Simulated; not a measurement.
Theory: DFT PBE, scalar-relativistic, plane waves, PAW. Cutoff 420 eV, Γ-centred meshes of about 0.25 Å⁻¹ or finer for metals and 0.3 Å⁻¹ for insulators (2π included), Gaussian smearing. No spin polarisation.

Temperature and zero-point effects are left out.

Two relaxed structures of YMg2CdSe:

A.

```xyz
5
Lattice="4.8777 0.0000 0.0000 -2.4389 4.2242 0.0000 0.0000 0.0000 6.5935" Properties=species:S:1:pos:R:3 pbc="T T T"
Y     0.0000    0.0000    6.3246
Mg    2.4389    1.4081    3.7337
Mg    0.0000    2.8162    2.3671
Cd    0.0000    0.0000    3.0251
Se    2.4389    1.4081    6.3870
```

B.

```xyz
5
Lattice="4.3489 0.0000 0.0000 -2.1744 3.7662 0.0000 0.0000 0.0000 7.7947" Properties=species:S:1:pos:R:3 pbc="T T T"
Y     0.0000    0.0000    0.2369
Mg    2.1744    1.2554    3.2281
Mg    0.0000    2.5108    5.1704
Cd    2.1744    1.2554    6.1688
Se    0.0000    2.5108    1.9490
```

Question: Which is lower in energy, and by how much?

Answer: They are level within the accuracy (under 1 meV/atom apart). A has space group P3m1 (No. 156), 27.2 Å³/atom and no gap on its mesh; B has space group P3m1 (No. 156), 25.5 Å³/atom and no gap. Counting Cd, Mg or Y atoms around Se (for each partner element, those within 1.25 times its shortest distance or 1.15 times the sum of covalent radii, where it is the nearest in units of that sum or under 1.3; a plus sign parts groups by distance over the sum of covalent radii), A has Se 4 and B has Se 6+1. In A, Y has 3 Se at 2.82 Å and 2 Cd at 3.29–3.30 Å; Mg on its first site has 1 Se at 2.65 Å, 3 Cd at 2.90 Å and 3 Mg at 3.13 Å; Cd has 6 Mg at 2.89–2.90 Å and 2 Y at 3.29–3.30 Å; Se is surrounded by 1 Mg at 2.65 Å and 3 Y at 2.82 Å; 1 more site not described. In B, Y is surrounded by 3 Se at 3.04 Å and 3 Cd at 3.13 Å; Mg on its first site has 3 Se at 2.82 Å, 1 Cd at 2.94 Å and 3 Mg at 3.17 Å; Cd has 3 Mg at 2.70 Å, 1 Mg at 2.94 Å and 3 Y at 3.13 Å; Se is surrounded by 3 Mg at 2.82 Å, 3 Y at 3.04 Å and 1 Mg at 3.22 Å; 1 more site not described. Both come from trial cells of a structure search, whose lowest cell (P4mm, 25.3 Å³/atom) lies 112 meV/atom below the lower of the two.

For metals, differences of a few meV/atom aren't resolved. Cells relaxed within their symmetry can be saddle points. Some structure types and database cells were kept out of the candidates from the start, so a known form may be missing.

Timing: 3 of the runs behind this (PBE cell relaxation; inputs of 5 atoms) took 27 s to 2.2 min of wall time each, on 1 to 4 threads of Arm Neoverse V2. Launch command of the longest: `dft run input.yaml --threads 1 --pin off --max-ram 2560MiB --backend cpu --events-out ev --progress --plain --runs-dir out`. The hosts were shared, and the program was a development build.
